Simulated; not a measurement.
A generator proposed this cell of Al2GaN3.

```cif
data_structure
_symmetry_space_group_name_H-M 'P3m1'
_symmetry_Int_Tables_number 156
_cell_length_a 3.3624
_cell_length_b 3.3624
_cell_length_c 8.2363
_cell_angle_alpha 90.000
_cell_angle_beta 90.000
_cell_angle_gamma 120.000
_cell_volume 80.64
loop_
_atom_site_label
_atom_site_type_symbol
_atom_site_symmetry_multiplicity
_atom_site_Wyckoff_symbol
_atom_site_fract_x
_atom_site_fract_y
_atom_site_fract_z
_atom_site_occupancy
Al1 Al 1 a 0.00000 0.00000 0.00000 1
Al2 Al 1 c 0.66667 0.33333 0.33333 1
Ga1 Ga 1 b 0.33333 0.66667 0.66667 1
N1 N 1 b 0.33333 0.66667 0.91667 1
N2 N 1 c 0.66667 0.33333 0.58333 1
N3 N 1 a 0.00000 0.00000 0.25000 1
```

Theory: DFT PBE, scalar-relativistic, plane waves, PAW. Plane waves to 420 eV, a k mesh through Γ of 6×6×2 on the computed 6-atom cell and Gaussian smearing (0.10 eV); no spin polarisation.

Energies over the elements count from the elements' standard structures at the same level (N₂ as a molecule), with no fitted energy shifts.

Question: Estimate its pressure, forces and energy as it stands.

Answer: The pressure is -24.4 GPa (the mean over three directions, positive in compression), the largest force is 0.75 eV/Å, and the energy is −0.81 eV/atom against the elements. The shortest distance is 2.06 Å.

Question: Is it a good guess?

Answer: A rough one: relaxing gains about 0.23 eV/atom in 11 ionic steps and ends at −1.038 eV/atom on the finer mesh. The symmetry stays P3m1 (No. 156). The volume per atom shrinks by 18.0 %, from 13.4 to 11.0 Å³. The shortest distance goes from 2.06 Å (Al–N and Ga–N) to 1.90 Å (Al–N). Conventional cell: a = 3.148 Å, c = 7.711 Å. Around Al on its first site lie 4 N at 1.91–1.92 Å; Ga is surrounded by 4 N at 1.95–1.98 Å; N on its first site is surrounded by 3 Al at 1.92 Å and 1 Ga at 1.98 Å; 3 more sites not described.

The last run used a 12×12×4 mesh (in the run's order of axes) for its 6-atom cell and Gaussian smearing of 0.02 eV. The relaxation can't lower the symmetry of the start, and the grade says only how near the guess is to its own end. A later test with randomly moved atoms came back to the same energy, though modes that don't fit the test's cell weren't probed. Another cell of Al2GaN3 relaxed alike, in P31m, lies 16 meV/atom lower, so this cell isn't the stable form at this level.

Wall times, where recorded: PBE single point (6 atoms), 2.5 s; PBE cell relaxation (3 runs, 6 to 12 atoms), 24 to 51 s each. They ran on one thread of Arm Neoverse V1. Launch command: `dft run input.yaml --threads 1 --pin off --max-ram 2560MiB --backend cpu --events-out ev --progress --plain --runs-dir out`. This isn't a like-for-like benchmark. The hosts were shared, and the program was a development build.
